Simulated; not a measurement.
An input:

```yaml
crystal:
  lattice:
    - [7.7255126094, 0.0, 0.0]
    - [-3.8627563047, 6.690490177, 0.0]
    - [0.0, 0.0, 4.6227884063]
  atoms:
    - { symbol: K, position: [0.0, 0.0, 1.0] }
    - { symbol: K, position: [0.3333333333, 0.6666666667, 0.5] }
    - { symbol: K, position: [0.6666666667, 0.3333333333, 0.5] }
hamiltonian:
  xc: blyp
  pseudopotentials:
    kind: paw
    paw:
      K: "pseudopotentials/K.paw"
basis:
  ecutwfc: 420
  fft_grid_basis: typed
kpoints:
  mp_grid: { grid: [6, 6, 8], shift: [0, 0, 0] }
magnetization:
  spin_polarized: false
scf:
  occupations: { method: fermi_dirac, width: 0.1 }
  lower_state_search: "off"
output:
  stress: true
```

Terminal output

```
Engine: dft, aarch64-unknown-linux-gnu
Pseudopotentials: kind: paw
Pseudopotential: K, paw, valence charge 9, recommended cutoff 420 eV (normal) 
Functional definition: BLYP
  parameter beta = 0.0042
  parameter a = 0.04918
  parameter b = 0.132
  parameter c = 0.2533
  parameter d = 0.349
  exchange = b88_x(beta = beta)
  correlation = lyp_c(a = a, b = b, c = c, d = d)
Crystal: 3 atoms, lattice volume = 238.940 Å³
Basis set: ecut = 420 eV, 4653 PW (Γ), exchange–correlation on 108×108×64 points (8 copies of the dense FFT grid, shifted against one another)
Bands: 18, of which v1, the nominal top of the filled ones, is band 14 counted from 1 (13 counted from 0)
Symmetry: 24 space group operations
Space group: P6/mmm (ITA 191), of the structure as read, at distance tolerance 6.2e-5 Å
k-points: 35 of 288
Non-local potential: K, projectors of the file, l = 0: 3, l = 1: 2, l = 2: 2
PAW form: soft (Blöchl's): semilocal exchange-correlation on the pseudo side does not see the compensation charge
PAW frozen core: K, regenerated for the run's functional, and the local potential with it (the file was generated under x = pbe(κ = 0.804, μ = 0.2195149727645171), c = pbe(β = 0.06672455060314922))
PAW one-centre angular grid: K, 110 points (default); XC on 64 Gauss nodes
Initial density: superposition of atomic densities (neutral atoms: chi_scale 0, normalization atom), corrected by the library's trained network
Initial wavefunctions: pseudopotential atomic-orbital guess
Functional: x = b88, c = lyp
SCF iter   1: F=—  HF=-4630.429497 eV  |F-HF|=—  |Δ(HF+E_count)|=         —  Δρ=2.41e-3  dr2=6.03e-3  ethr=1.77e-3  ⟨swp⟩=6.5  Hψ=3528  notcnv=0
SCF iter   2: F=—  HF=-4630.430957 eV  |F-HF|=—  |Δ(HF+E_count)|=   1.46e-3  Δρ=1.30e-3  dr2=2.49e-3  ethr=2.23e-5  ⟨swp⟩=1.5  Hψ=944  notcnv=0
SCF iter   3: F=—  HF=-4630.432667 eV  |F-HF|=—  |Δ(HF+E_count)|=   1.71e-3  Δρ=2.25e-4  dr2=3.84e-4  ethr=9.24e-6  ⟨swp⟩=1.9  Hψ=691  notcnv=0
SCF iter   4: F=—  HF=-4630.433284 eV  |F-HF|=—  |Δ(HF+E_count)|=   6.17e-4  Δρ=1.04e-4  dr2=7.82e-5  ethr=1.42e-6  ⟨swp⟩=2.6  Hψ=939  notcnv=0
SCF iter   5: F=—  HF=-4630.433412 eV  |F-HF|=—  |Δ(HF+E_count)|=   1.28e-4  Δρ=3.28e-5  dr2=8.31e-6  ethr=2.90e-7  ⟨swp⟩=2.7  Hψ=1067  notcnv=0
SCF iter   6: F=—  HF=-4630.433423 eV  |F-HF|=—  |Δ(HF+E_count)|=   1.10e-5  Δρ=1.51e-5  dr2=1.99e-6  ethr=3.08e-8  ⟨swp⟩=2.4  Hψ=881  notcnv=0
SCF iter   7: F=—  HF=-4630.433426 eV  |F-HF|=—  |Δ(HF+E_count)|=   3.11e-6  Δρ=4.94e-6  dr2=2.72e-7  ethr=7.36e-9  ⟨swp⟩=2.3  Hψ=947  notcnv=0
SCF iter   8: F=-4630.433426 eV  HF=-4630.433426 eV  |F-HF|=9.92e-10  |Δ(HF+E_count)|=   2.80e-7  Δρ=2.31e-6  dr2=7.19e-8  ethr=3.70e-10  ⟨swp⟩=4.7  Hψ=2122  notcnv=0
SCF 1 converged in 8 iterations: F = -4630.433426 eV  dr2 = 7.19e-8
SCF converged after 8 iterations
Free energy (F): -4630.433426 eV
Harris-Foulkes:  -4630.433426 eV  (|F-HF|=9.92e-10)
Internal energy: -4630.351882 eV  (E = F + TS)
E sigma→0 (E₀):  -4630.392654 eV
Entropy (-TS):   -0.081544 eV (-27.181 meV/atom)
Fermi energy:    1.874857 eV
--- Per-component energies (eV) ---
  E_band       = -431.570058
  E_kinetic    = 755.678778
  E_local      = -2322.590438  (includes V_loc(G=0)·N_el)
  E_nonlocal   = 40.910349
  E_hartree    = 832.076145
  E_xc         = -396.283755
  E_vxc        = -481.737682  (∫ρ·V_xc dr)
  E_paw        = -2367.524105  (= ΣΔE_a)
  E_vpaw       = -87.982217  (= ΣTr[D̂ρ^β])
  E_aug_tail   = -0.000009  (compensation charges beyond the density's cutoff)
  E_ewald      = -1172.673718
  E_core_change = 0.054872  (= ΣΔE_core)
  E_smearing   = -0.081544  (= −TS)
  E_closure    = -0.000000  (closes the sum)
  Σ components = -4630.433426   (vs F -4630.433426, Δ=0.00e0)
--- Stress (GPa, compression-positive) ---
       -0.108578       0.000000       0.000000
       -0.000000      -0.108578      -0.000000
        0.000000      -0.000000      -0.087329
  P = ⅓ Tr σ = -0.1015 GPa (-1.015 kbar)
```

Timing: the BLYP equation of state behind this (3 atoms in its input) needed 3.6 s on 2 threads (processor not recorded). The program was a development build.
